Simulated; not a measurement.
Molecular dynamics on a 2×2×1 supercell (16 atoms) of Ga2SbAs (ordering on wurtzite), relaxed with r2SCAN. Forces come from r2SCAN in a PAW code: constant energy and volume (NVE), velocities drawn at 450 K, steps of 1.5 fs. Classical nuclei, no spin polarisation; a few dozen steps show the first response, not equilibrium. The structure comes from a prototype and may be hypothetical.

```yaml
crystal:
  lattice:
    - [8.3308904798, 0.0, 0.0]
    - [-4.1654452399, 7.2147627917, 0.0]
    - [0.0, 0.0, 6.8697822356]
  atoms:
    - { symbol: As, position: [0.3333333333, 0.1666666667, -0.0006127982] }
    - { symbol: Sb, position: [0.1666666667, 0.3333333333, 0.4985818672] }
    - { symbol: Ga, position: [0.3333333333, 0.1666666667, 0.6406815925] }
    - { symbol: Ga, position: [0.1666666667, 0.3333333333, 0.1113493384] }
    - { symbol: As, position: [0.3333333333, 0.6666666667, -0.0006127982] }
    - { symbol: Sb, position: [0.1666666667, 0.8333333333, 0.4985818672] }
    - { symbol: Ga, position: [0.3333333333, 0.6666666667, 0.6406815925] }
    - { symbol: Ga, position: [0.1666666667, 0.8333333333, 0.1113493384] }
    - { symbol: As, position: [0.8333333333, 0.1666666667, -0.0006127982] }
    - { symbol: Sb, position: [0.6666666667, 0.3333333333, 0.4985818672] }
    - { symbol: Ga, position: [0.8333333333, 0.1666666667, 0.6406815925] }
    - { symbol: Ga, position: [0.6666666667, 0.3333333333, 0.1113493384] }
    - { symbol: As, position: [0.8333333333, 0.6666666667, -0.0006127982] }
    - { symbol: Sb, position: [0.6666666667, 0.8333333333, 0.4985818672] }
    - { symbol: Ga, position: [0.8333333333, 0.6666666667, 0.6406815925] }
    - { symbol: Ga, position: [0.6666666667, 0.8333333333, 0.1113493384] }
kpoints:
  mp_grid: { grid: [3, 3, 2] }
hamiltonian:
  xc: r2scan
scf:
  occupations: { method: fermi_dirac, width: 0.039 }
md:
  ensemble: nve
  temperature: 450
  timestep: 1.5
  n_steps: 40
  initial_velocities: maxwell_boltzmann
  seed: 9197
```

Run as `dft run input.yaml --threads 4 --pin off --max-ram 3686MiB --backend cpu --events-out ev --progress --plain --runs-dir out`. It ended after 7.6 min on 4 threads of Arm Neoverse N1, with other jobs on the host, load about 0.8 per core; peak host memory 2.8 GiB.

```tsv
step	t (fs)	T (K)	free energy F from step 0 (meV/atom)	kinetic energy (meV/atom)	largest force (eV/Å)
0	0	450	0.0	54.5	0.05
1	1.5	449	0.2	54.4	0.14
2	3	445	0.7	53.9	0.26
3	4.5	438	1.5	53.1	0.39
4	6	428	2.6	51.9	0.52
5	7.5	416	4.1	50.5	0.65
6	9	402	5.8	48.7	0.78
7	10.5	385	7.8	46.7	0.91
```

The temperature goes from 450 K to 385 K in 10.5 fs. The conserved energy stays within 0.00 meV an atom. By the last step the atoms have moved 0.04 Å in the root mean square, the drift of the whole cell taken out, 0.07 Å at most. The job's limit cut the run after 7 of 40 steps.

Positions (Å) and forces (eV/Å) at step 7:
```
As   2.059   1.231   0.002     0.126  -0.302   0.058
Sb   0.017   2.419   3.415    -0.026  -0.332   0.067
Ga   2.141   1.233   4.413    -0.678  -0.363   0.111
Ga  -0.035   2.408   0.766     0.244   0.115   0.009
As   0.023   4.808  -0.031    -0.292  -0.034   0.293
Sb  -2.088   6.012   3.435     0.134   0.125  -0.190
Ga   0.005   4.791   4.409    -0.119   0.177  -0.155
Ga  -2.120   5.953   0.743     0.571   0.575   0.231
As   6.249   1.208   0.013    -0.077  -0.046  -0.114
Sb   4.142   2.389   3.433     0.847   0.221  -0.259
Ga   6.285   1.166   4.420    -0.178   0.383  -0.145
Ga   4.176   2.409   0.741    -0.217   0.113   0.172
As   4.195   4.845  -0.006    -0.649  -0.369  -0.111
Sb   2.072   6.003   3.431     0.014  -0.057  -0.136
Ga   4.169   4.813   4.389     0.020  -0.108   0.085
Ga   2.050   6.033   0.766     0.280  -0.098   0.082
```
